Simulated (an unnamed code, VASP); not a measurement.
# BN: VASP beside the unnamed code

```xyz
4
Lattice="2.5227 0.0000 0.0000 -1.2613 2.1847 0.0000 0.0000 0.0000 4.1743" Properties=species:S:1:pos:R:3 pbc="T T T"
B     0.0000    1.4565   -0.0008
B     1.2613    0.7282    2.0863
N     0.0000    1.4565    1.5621
N     1.2613    0.7282    3.6492
```

Measurements of this composition are mostly on another form, of space group No. 194.

Alike in both runs: functional LDA; k mesh 12 × 12 × 6; occupations gaussian, width 0.02 eV; no spin polarisation.

The unnamed code relaxed the structure, and its values are those at the end. VASP's run is a single point on that final structure, the one shown.

|  | VASP | unnamed code |
| --- | --- | --- |
| version | VASP 6.6.1 | unnamed code |
| potentials or method | VASP PAW LDA potentials, release 64 (B, N) | scalar-relativistic, plane waves, PAW |
| plane-wave cutoff (eV) | 520 | 420 |
| valence electrons in the cell | 16 | 16 |

VASP gave:

* gap on the k mesh at the Fermi level (eV): 4.90
* least direct gap on the mesh (eV): 8.28
* pressure (GPa): 1.2

Question: What did the unnamed code give for the same quantities?

Answer: gap on the k mesh at the Fermi level (eV): 4.92; least direct gap on the mesh (eV): 8.29; pressure (GPa): 0.0.

The unnamed code warned: «pseudo_functional_mismatch».

A k mesh can miss the band edges. LDA gaps usually lie below the measured ones, often by a third to a half.

How long it took:

- unnamed code: 16 s of wall time on 4 threads of an AMD EPYC (Zen 3), started by `dft run input.yaml --threads 4 --pin off --max-ram 10240MiB --backend cpu --events-out ev --progress --plain --runs-dir out`.

Each run was timed once on a shared host, so it is rough. The unnamed code's time covers its whole relaxation, of 7 steps. The unnamed code was a development build.
